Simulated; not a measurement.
**B chain started as a zigzag: period, moment and channels by functional**

Wanted: the relaxed geometry and the open channels of the B chain started as a zigzag, by several methods.

Program: an electronic-structure code. Level of theory: DFT PBE, plane waves, PAW; relaxation of a chain's period, in the first sound run; inputs show where later runs differ. Results are calculated unless marked as measured.

### 1. Set-up

The cell holds 2 atoms: 2 B. Cell: a = 9.000 Å, b = 7.500 Å, c = 2.818 Å, α = 90.0°, β = 90.0°, γ = 90.0°. Vacuum lies along a and b. The structure's axis is c.

### 2. Relaxing the period, level PBE, cutoff 420 eV

Band widths follow the bond lengths, so the chain is relaxed first. The atoms and the third cell vector are free; the box across stays fixed as vacuum. Moments are seeded so that a magnetic state can form if it lies lower. A Fermi-Dirac smearing is set since the result may be a metal. The pressure printed is a third of the stress's trace over the whole box, vacuum included; only the stress along the axis is relaxed.

Contents of input.yaml:

```yaml
crystal:
  lattice:
    - [9.0, 0.0, 0.0]
    - [0.0, 7.5, 0.0]
    - [0.0, 0.0, 2.8183687164]
  atoms:
    - { symbol: B, position: [0.458373521, 0.5, 0.0], spin: 0.3 }
    - { symbol: B, position: [0.541626479, 0.5, 0.5], spin: 0.3 }
magnetization:
  spin_polarized: true
kpoints:
  mp_grid: { grid: [1, 1, 29] }
scf:
  occupations: { method: fermi_dirac, width: 0.05 }
hamiltonian:
  xc: pbe
relax:
  cell: { fix: [a, b, alpha, beta, gamma] }
  max_steps: 60
```

The run is started by

```
dft run input.yaml --threads 4 --pin off --max-ram 8192MiB --backend cpu --events-out ev --progress --plain --runs-dir out
```

Numbers of over 12 decimals in the logs are rounded to 6 here.

The log of the run:

```text
Engine: dft, aarch64-unknown-linux-gnu
Pseudopotentials: kind: paw
Pseudopotential: B, paw, valence charge 3, recommended cutoff 420 eV (normal), B.paw
Functional definition: PBE
  parameter kappa = 0.804
  parameter beta = 0.066725
  exchange = pbe_x(kappa = kappa, mu = beta*pi^2/3)
  correlation = pbe_c(beta = beta)
Crystal: 2 atoms, lattice volume = 190.240 Å³
Basis set: ecut = 420 eV, 3743 PW (Γ), exchange–correlation on 128×108×40 points (8 copies of the dense FFT grid, shifted against one another)
Bands: 8, of which v1, the nominal top of the filled ones, is band 3 counted from 1 (2 counted from 0)
Symmetry: 8 space group operations
Space group: Pmma (ITA 51), of the structure as read, at distance tolerance 5.8e-5 Å
Magnetic group: BNS 51.289 (UNI 387), of the structure as read, at distance tolerance 5.8e-5 Å
k-points: 15 of 29
Non-local potential: B, projectors of the file, l = 0: 2, l = 1: 2, l = 2: 1
PAW form: soft (Blöchl's): semilocal exchange-correlation on the pseudo side does not see the compensation charge
PAW one-centre angular grid: B, 110 points (default); XC on 64 Gauss nodes
Initial density: superposition of atomic densities (neutral atoms: chi_scale 0, normalization atom)
Starting moments: Σ|m| = 0.6 μB on 2 of 2 sites
Initial wavefunctions: pseudopotential atomic-orbital guess
Functional: x = pbe(κ = 0.804, μ = 0.219515), c = pbe(β = 0.066725)
SCF iter   1: F=—  HF=-308.661097 eV  |F-HF|=—  |Δ(HF+E_count)|=         —  Δρ=2.39e-2 (↑1.97e-2 ↓2.39e-2)  dr2=4.53e0  dr2_m=2.07e-2  M=0.233 μB ∫|m|=0.233 μB  β_m=0.30  ethr=3.10e-3  ⟨swp⟩=5.8  Hψ=1996  notcnv=0
preconditioner: auto → LDOS  [metal: Δε(μ)=0.029 eV  Ē_g=10.344 eV  σ=0.050 eV  W_gap=0.14  n_scr=10 (ndim 8)  ℏωp=6.6 eV  f_vac=0.624  D(μ)=1.28/eV (n_scr^D=8)]
spin=Collinear: LDOS preconditioning applied to the charge; magnetization (m = ρ↑ − ρ↓) channel mixes plain (no charge-response kernel on spin).
SCF iter   2: F=—  HF=-307.527901 eV  |F-HF|=—  |Δ(HF+E_count)|=    1.13e0  Δρ=1.50e-2 (↑1.16e-2 ↓1.50e-2)  dr2=1.77e0  dr2_m=1.26e-2  M=0.196 μB ∫|m|=0.196 μB  β_m=0.30  ethr=3.10e-3  ⟨swp⟩=2.6  Hψ=720  notcnv=0  defer=12
SCF iter   3: F=—  HF=-306.871459 eV  |F-HF|=—  |Δ(HF+E_count)|=   6.56e-1  Δρ=5.24e-3 (↑5.16e-3 ↓5.24e-3)  dr2=1.48e-1  dr2_m=2.41e-3  M=0.238 μB ∫|m|=0.238 μB  β_m=0.30  ethr=3.10e-3  ⟨swp⟩=3.2  Hψ=599  notcnv=0  defer=12
SCF iter   4: F=—  HF=-306.968446 eV  |F-HF|=—  |Δ(HF+E_count)|=   9.70e-2  Δρ=5.59e-3 (↑4.84e-3 ↓5.59e-3)  dr2=2.96e-1  dr2_m=2.09e-3  M=0.197 μB ∫|m|=0.197 μB  β_m=0.30  ethr=2.47e-3  ⟨swp⟩=2.1  Hψ=584  notcnv=0  defer=12
SCF iter   5: F=—  HF=-306.916608 eV  |F-HF|=—  |Δ(HF+E_count)|=   5.18e-2  Δρ=3.96e-3 (↑3.96e-3 ↓3.78e-3)  dr2=1.06e-1  dr2_m=1.55e-3  M=0.168 μB ∫|m|=0.168 μB  β_m=0.30  ethr=2.47e-3  ⟨swp⟩=2.6  Hψ=491  notcnv=0  defer=12
SCF iter   6: F=—  HF=-306.891697 eV  |F-HF|=—  |Δ(HF+E_count)|=   2.49e-2  Δρ=9.12e-4 (↑3.60e-4 ↓9.12e-4)  dr2=1.08e-3  dr2_m=4.98e-4  M=0.201 μB ∫|m|=0.201 μB  β_m=1.00  ethr=1.77e-3  ⟨swp⟩=2.7  Hψ=510  notcnv=0  defer=12
SCF iter   7: F=—  HF=-306.895074 eV  |F-HF|=—  |Δ(HF+E_count)|=   3.38e-3  Δρ=8.68e-4 (↑6.96e-4 ↓8.68e-4)  dr2=4.77e-3  dr2_m=8.20e-5  M=0.179 μB ∫|m|=0.179 μB  β_m=0.30  ethr=1.81e-5  ⟨swp⟩=2.4  Hψ=494  notcnv=0  defer=12
SCF iter   8: F=—  HF=-306.894109 eV  |F-HF|=—  |Δ(HF+E_count)|=   9.64e-4  Δρ=3.12e-4 (↑3.12e-4 ↓1.27e-4)  dr2=8.40e-5  dr2_m=7.73e-5  M=0.185 μB ∫|m|=0.185 μB  β_m=1.00  ethr=1.81e-5  ⟨swp⟩=2.0  Hψ=445  notcnv=0  defer=12
SCF iter   9: F=—  HF=-306.894318 eV  |F-HF|=—  |Δ(HF+E_count)|=   2.09e-4  Δρ=1.54e-4 (↑1.54e-4 ↓1.13e-4)  dr2=4.68e-6  dr2_m=3.06e-5  M=0.183 μB ∫|m|=0.183 μB  β_m=1.00  ethr=1.40e-6  ⟨swp⟩=2.1  Hψ=358  notcnv=0  defer=12
SCF iter  10: F=—  HF=-306.894391 eV  |F-HF|=—  |Δ(HF+E_count)|=   7.26e-5  Δρ=9.66e-5 (↑9.66e-5 ↓8.75e-5)  dr2=6.46e-7  dr2_m=1.46e-5  M=0.184 μB ∫|m|=0.184 μB  β_m=1.00  ethr=7.80e-8  ⟨swp⟩=3.0  Hψ=370  notcnv=0  defer=12
SCF iter  11: F=—  HF=-306.894417 eV  |F-HF|=—  |Δ(HF+E_count)|=   2.60e-5  Δρ=6.84e-5 (↑6.84e-5 ↓6.73e-5)  dr2=1.38e-7  dr2_m=8.00e-6  M=0.186 μB ∫|m|=0.186 μB  β_m=1.00  ethr=1.08e-8  ⟨swp⟩=3.5  Hψ=417  notcnv=0  defer=12
SCF iter  12: F=—  HF=-306.894428 eV  |F-HF|=—  |Δ(HF+E_count)|=   1.15e-5  Δρ=6.34e-5 (↑6.34e-5 ↓4.57e-5)  dr2=7.45e-7  dr2_m=5.14e-6  M=0.188 μB ∫|m|=0.188 μB  β_m=1.00  ethr=2.30e-9  ⟨swp⟩=3.2  Hψ=416  notcnv=0  defer=12
SCF iter  13: F=—  HF=-306.894435 eV  |F-HF|=—  |Δ(HF+E_count)|=   6.66e-6  Δρ=4.25e-5 (↑4.18e-5 ↓4.25e-5)  dr2=9.57e-9  dr2_m=3.09e-6  M=0.191 μB ∫|m|=0.191 μB  β_m=1.00  ethr=2.30e-9  ⟨swp⟩=3.3  Hψ=408  notcnv=0  defer=12
SCF iter  14: F=—  HF=-306.894440 eV  |F-HF|=—  |Δ(HF+E_count)|=   4.63e-6  Δρ=4.19e-5 (↑4.19e-5 ↓2.98e-5)  dr2=3.95e-7  dr2_m=2.20e-6  M=0.193 μB ∫|m|=0.193 μB  β_m=1.00  ethr=1.59e-10  ⟨swp⟩=3.5  Hψ=447  notcnv=0  defer=12
SCF iter  15: F=—  HF=-306.894444 eV  |F-HF|=—  |Δ(HF+E_count)|=   3.98e-6  Δρ=4.12e-5 (↑4.12e-5 ↓2.14e-5)  dr2=1.25e-6  dr2_m=1.57e-6  M=0.195 μB ∫|m|=0.195 μB  β_m=0.30  ethr=1.59e-10  ⟨swp⟩=3.2  Hψ=438  notcnv=0  defer=12
Mixer restart at iter 15: flushing history
spin-set hold released at iteration 15 (site moments' squared step at or under half its running peak, from the soft ceiling on): the magnetisation degrees of freedom join the quasi-Newton model from the next iteration; the mixer history was flushed
SCF iter  16: F=—  HF=-306.894444 eV  |F-HF|=—  |Δ(HF+E_count)|=   7.76e-7  Δρ=3.45e-5 (↑3.45e-5 ↓2.06e-5)  dr2=5.76e-7  dr2_m=1.27e-6  M=0.196 μB ∫|m|=0.196 μB  β_m=0.65  ethr=1.59e-10  ⟨swp⟩=3.2  Hψ=376  notcnv=0  defer=12
SCF iter  17: F=—  HF=-306.894447 eV  |F-HF|=—  |Δ(HF+E_count)|=   2.82e-6  Δρ=1.94e-5 (↑1.94e-5 ↓1.52e-5)  dr2=7.35e-8  dr2_m=5.19e-7  M=0.198 μB ∫|m|=0.198 μB  β_m=0.82  ethr=1.59e-10  ⟨swp⟩=1.7  Hψ=829  notcnv=0
SCF iter  18: F=—  HF=-306.894449 eV  |F-HF|=—  |Δ(HF+E_count)|=   1.55e-6  Δρ=1.22e-5 (↑1.22e-5 ↓1.09e-5)  dr2=1.21e-8  dr2_m=2.32e-7  M=0.200 μB ∫|m|=0.200 μB  β_m=0.71  ethr=1.59e-10  ⟨swp⟩=4.9  Hψ=671  notcnv=0
SCF iter  19: F=—  HF=-306.894450 eV  |F-HF|=—  |Δ(HF+E_count)|=   1.25e-6  Δρ=2.57e-6 (↑2.52e-6 ↓2.57e-6)  dr2=4.02e-10  dr2_m=1.13e-8  M=0.203 μB ∫|m|=0.203 μB  β_m=0.96  ethr=1.59e-10  ⟨swp⟩=5.0  Hψ=692  notcnv=0
SCF iter  20: F=-306.894450 eV  HF=-306.894450 eV  |F-HF|=7.90e-12  |Δ(HF+E_count)|=   6.76e-8  Δρ=1.73e-7 (↑1.67e-7 ↓1.73e-7)  dr2=2.51e-10  dr2_m=2.44e-11  M=0.204 μB ∫|m|=0.204 μB  ethr=6.70e-12  ⟨swp⟩=4.3  Hψ=632  notcnv=0
SCF 1 converged in 20 iterations: F = -306.894450 eV  dr2 = 2.51e-10
[...]
SCF 3 converged in 10 iterations: F = -308.311534 eV  dr2 = 8.57e-13
  greatest PAW one-centre occupation: 0.620 electrons in one spin orbital (limit 2), on the B atom at site 1 (counted from 0), in its partial waves of l = 0
relax step   3: F+E_penalty+E_count = -308.31153402 eV  Δ(F+E_penalty+E_count) = -6.572e-1 eV  max|allowed force component| = 5.731e-1 eV/Å  Δτ_max = 0.1950 Å  P = +1.477 GPa  Ω = 200.869 Å³  energy of the carried Pulay correction = -1.363e-3 eV  fix = [a, b, alpha, beta, gamma]  reactions: a -0.072, b +0.041 GPa  (10 SCF iters, dr2 threshold 2.00e-7 eV, accepted)
[...]
relax step   4: F+E_penalty+E_count = -308.47411837 eV  Δ(F+E_penalty+E_count) = -1.626e-1 eV  max|allowed force component| = 1.183e-1 eV/Å  Δτ_max = 0.0690 Å  P = -0.179 GPa  Ω = 210.136 Å³  energy of the carried Pulay correction = -2.493e-3 eV  fix = [a, b, alpha, beta, gamma]  reactions: a -0.007, b +0.037 GPa  (9 SCF iters, dr2 threshold 2.00e-7 eV, accepted)
[...]
relax step   5: F+E_penalty+E_count = -308.47743847 eV  Δ(F+E_penalty+E_count) = -3.320e-3 eV  max|allowed force component| = 1.780e-2 eV/Å  Δτ_max = 0.0095 Å  P = +0.017 GPa  Ω = 209.033 Å³  energy of the carried Pulay correction = -2.361e-3 eV  fix = [a, b, alpha, beta, gamma]  reactions: a -0.004, b +0.038 GPa  (8 SCF iters, dr2 threshold 2.00e-7 eV, accepted)
[...]
relax step   6: F+E_penalty+E_count = -308.47746798 eV  Δ(F+E_penalty+E_count) = -2.950e-5 eV  max|allowed force component| = 1.343e-4 eV/Å  Δτ_max = 0.0017 Å  P = +0.012 GPa  Ω = 209.066 Å³  energy of the carried Pulay correction = -2.365e-3 eV  fix = [a, b, alpha, beta, gamma]  reactions: a -0.004, b +0.038 GPa  (6 SCF iters, dr2 threshold 1.98e-8 eV, accepted)
[...]
relax step   7: F+E_penalty+E_count = -308.48197821 eV  Δ(F+E_penalty+E_count) = -4.510e-3 eV  max|allowed force component| = 1.333e-4 eV/Å  Δτ_max = 0.0000 Å  P = +0.037 GPa  Ω = 209.066 Å³  fix = [a, b, alpha, beta, gamma]  reactions: a +0.009, b +0.049 GPa  stress off target by 5.30e-2 GPa on what of the cell is left free  SCF on the basis re-selected at this cell (its energy is not comparable with the rows above)  (5 SCF iters)
[...]
relax step   8: F+E_penalty+E_count = -308.48198182 eV  Δ(F+E_penalty+E_count) = -3.608e-6 eV  max|allowed force component| = 4.958e-6 eV/Å  Δτ_max = 0.0000 Å  P = +0.020 GPa  Ω = 209.162 Å³  energy of the carried Pulay correction = -1.287e-5 eV  fix = [a, b, alpha, beta, gamma]  reactions: a +0.009, b +0.049 GPa  (6 SCF iters, dr2 threshold 7.03e-9 eV, accepted)
iter 1 solved again at ethr=1.98e-8 eV; its pass at ethr=3.10e-3 eV (dr2=1.19e-6 eV) is discarded
SCF iter   1: F=—  HF=-308.481983 eV  |F-HF|=—  |Δ(HF+E_count)|=         —  Δρ=5.37e-7 (↑5.37e-7 ↓5.37e-7)  dr2=6.10e-11  dr2_m=9.74e-13  M=-0.000 μB ∫|m|=0.000 μB  β_m=0.30  ethr=1.98e-8  ⟨swp⟩=4.3  Hψ=2696  notcnv=0
eigensolver tolerance schedule: the retry pair's looser diagonalisation over-reported the residual by 19462.50 of it (diagonalisation noise at 0.14 of the residual, at the tolerance the schedule requests for it); recorded, not acted on — ethr = c·dr2/N_el stays at c = 1.0e-1
preconditioner: auto → none  [insulator: Δε(μ)=0.261 eV  Ē_g=9.384 eV  σ=0.050 eV  W_gap=0.71  n_scr=10 (ndim 8)  ℏωp=6.3 eV  f_vac=0.690  D(μ)=1.15/eV (n_scr^D=4)  ε∞_Penn≈1.4]
SCF iter   2: F=—  HF=-308.481984 eV  |F-HF|=—  |Δ(HF+E_count)|=   8.68e-7  Δρ=3.75e-7 (↑3.75e-7 ↓3.75e-7)  dr2=2.92e-11  dr2_m=7.13e-13  M=-0.000 μB ∫|m|=0.000 μB  β_m=0.55  ethr=1.02e-12  ⟨swp⟩=3.5  Hψ=410  notcnv=0
iter 3 met the thresholds in force, and the SCF goes on: an eigenvalue changes by 0.13 meV, over its tolerance of 0.05 meV (output.eigenvalues, Limitations)
SCF iter   3: F=-308.481984 eV  HF=-308.481984 eV  |F-HF|=9.03e-8  |Δ(HF+E_count)|=   8.53e-7  Δρ=8.89e-8 (↑8.81e-8 ↓8.89e-8)  dr2=4.62e-12  dr2_m=2.62e-13  M=-0.000 μB ∫|m|=0.000 μB  β_m=0.52  ethr=1.00e-12  ⟨swp⟩=7.1  Hψ=930  notcnv=0
SCF iter   4: F=-308.481984 eV  HF=-308.481984 eV  |F-HF|=3.12e-10  |Δ(HF+E_count)|=   9.02e-8  Δρ=1.71e-8 (↑1.49e-8 ↓1.71e-8)  dr2=1.18e-12  dr2_m=1.15e-13  M=-0.000 μB ∫|m|=0.000 μB  ethr=1.00e-12  ⟨swp⟩=3.2  Hψ=882  notcnv=0
the starting moments were not kept: the SCF closed with an absolute magnetisation of 1.1e-6 μB, where they sum to 0.6 μB in size (2 sites). That is at most 0.1 of that sum. Measured as dr2_m measures the in/out step, that magnetisation stands 1.5e-13 eV from none, at or under the dr2_threshold of 2.0e-11 eV: it is no larger than a step whose dr2_m would equal this threshold.
SCF 9 converged in 4 iterations: F = -308.481984 eV  dr2 = 1.18e-12
relax step   9: F+E_penalty+E_count = -308.48198446 eV  Δ(F+E_penalty+E_count) = -2.644e-6 eV  max|allowed force component| = 4.974e-6 eV/Å  Δτ_max = 0.0000 Å  P = +0.020 GPa  Ω = 209.162 Å³  fix = [a, b, alpha, beta, gamma]  reactions: a +0.009, b +0.049 GPa  stress off target by 2.05e-3 GPa on what of the cell is left free  SCF on the basis re-selected at this cell (its energy is not comparable with the rows above)  (4 SCF iters)
basis re-selected at this cell: Δ(F+E_penalty+E_count) = -2.644e-6 eV, ΔP = +0.000 GPa vs the last step (what re-selecting the basis moved, of the pressure what is left beyond the Pulay correction that the steps carried, after the strain that the cell walked since its last selection, with what the two solves' SCF thresholds leave and, on support functions, any second-order correction that the steps lacked; it is no m [...]
SCF converged after 4 iterations
an eigenvalue changed by more than its tolerance at an iteration that met the thresholds in force, so the SCF went on 1 time: the last check found none over its tolerance
Magnetization: -0.0000 μB (3.0000 up, 3.0000 down)
Absolute magnetization: 0.0000 μB (∫|ρ↑−ρ↓|, with the PAW one-centre terms)
Spin contamination: 0.0000 ħ² per cell (⟨S²⟩ above its minimum at these occupations)
Per-site moments (μB) at R_I (Å): [(-1.1714817121340042e-7, 0.639105), (-1.1714817121239798e-7, 0.639105)]
Free energy (F): -308.481984 eV
Harris-Foulkes:  -308.481984 eV  (|F-HF|=3.12e-10)
Internal energy: -308.472767 eV  (E = F + TS)
E sigma→0 (E₀):  -308.477376 eV
Entropy (-TS):   -0.009218 eV (-4.609 meV/atom)
Fermi energy:    -4.762331 eV
--- Per-component energies (eV) ---
  E_band       = -52.186459
  E_kinetic    = 87.460122
  E_local      = -405.404752  (includes V_loc(G=0)·N_el)
  E_nonlocal   = 27.145347
  E_hartree    = 156.789893
  E_xc         = -59.288714
  E_vxc        = -69.343375  (∫ρ·V_xc dr)
  E_paw        = -157.440124  (= ΣΔE_a)
  E_vpaw       = -5.623596  (= ΣTr[D̂ρ^β])
  E_aug_tail   = -0.000005  (compensation charges beyond the density's cutoff)
  E_ewald      = 42.265467
  E_smearing   = -0.009218  (= −TS)
  E_closure    = -0.000000  (closes the sum)
  Σ components = -308.481984   (vs F -308.481984, Δ=0.00e0)
--- Forces (eV/Å), atoms counted from 1 ---
  atom   1  B     -0.00000497     0.00000000     0.00000000
  atom   2  B      0.00000497     0.00000000     0.00000000
  max |Σ_I F_I| component: 0.00e0 eV/Å
--- Stress (GPa, compression-positive) ---
        0.009031       0.000000       0.000000
        0.000000       0.048967       0.000000
        0.000000       0.000000       0.002047
  P = ⅓ Tr σ = 0.0200 GPa (0.200 kbar)
--- Relaxed structure (7 steps of the walk, 7 accepted, 2 SCFs on fresh bases) ---
  F+E_penalty+E_count = -308.48198446 eV   max|allowed force component| = 4.974e-6 eV/Å   (the final SCF, on the basis selected at the relaxed cell)
  cell:  # Å, volume = 209.1616 Å³
    - [9.0, 0.0, 0.0]
    - [0.0, 7.5, 0.0]
    - [0.0, 0.0, 3.098691]
  atoms:
    - { symbol: B, position: [0.500000, 0.5, 0.0] }
    - { symbol: B, position: [0.500000, 0.5, 0.5] }
```

Run time: 9.6 s. Hardware: 4 threads of Arm Neoverse V2, shared host; peak memory 0.41 GiB; 35 s of CPU time.

Relaxation path:

```
step  energy less that of the first step (eV)  largest force component (eV/Å)  pressure (GPa)  volume (Å³)
   1                                   0.0000                          2.8926           -0.06       190.24
   2                                  -0.7599                          2.9321            0.03       199.50
   3                                  -1.4171                          0.5731            1.48       200.87
   4                                  -1.5797                          0.1183           -0.18       210.14
   5                                  -1.5830                          0.0178            0.02       209.03
   6                                  -1.5830                          0.0001            0.01       209.07
  7*                                  -1.5875                          0.0001            0.04       209.07
   8                                  -1.5875                          0.0000            0.02       209.16
  9*                                  -1.5875                          0.0000            0.02       209.16
```

Relaxation steps marked * repeat the geometry before them on a plane-wave basis chosen anew for their cell, so energy and pressure can jump there.

Forces are held to the 8 operations that the run works with; a distortion that breaks them can't arise in this run.

```
cell as run  before  after  change
      c (Å)   2.818  3.099  +9.9 %
```

The atoms that moved most (Å, along periodic axes as changes of fractional coordinates times the final cell, across vacuum about the mean position):

```
atom      dx     dy     dz  length
  B1   0.375  0.000  0.000   0.375
  B2  -0.375  0.000  0.000   0.375
```

Final coordinates:

```xyz
2
Lattice="9.0000 0.0000 0.0000 0.0000 7.5000 0.0000 0.0000 0.0000 3.0987" Properties=species:S:1:pos:R:3
B     4.5000    3.7500    0.0000
B     4.5000    3.7500    1.5493
```

Numbers from this step:

- energy at zero smearing: -308.4774 eV
- cell length along the wire: 3.099 Å

The cell's length comes to 3.099 Å with no moment. The two atoms stand evenly on a line, so the true period is half of it.

(Continued in part 2 of 4.)

[Logs are printed without paths, hosts, clocks, repeated set-up lines and the standing remarks that a program may print on its own settings, such as how far it seeks lower states.]

[Hosts, paths, dates, database ids (printed as entryN), source tags and the programs' standing remarks are cut or masked in the printed files.]
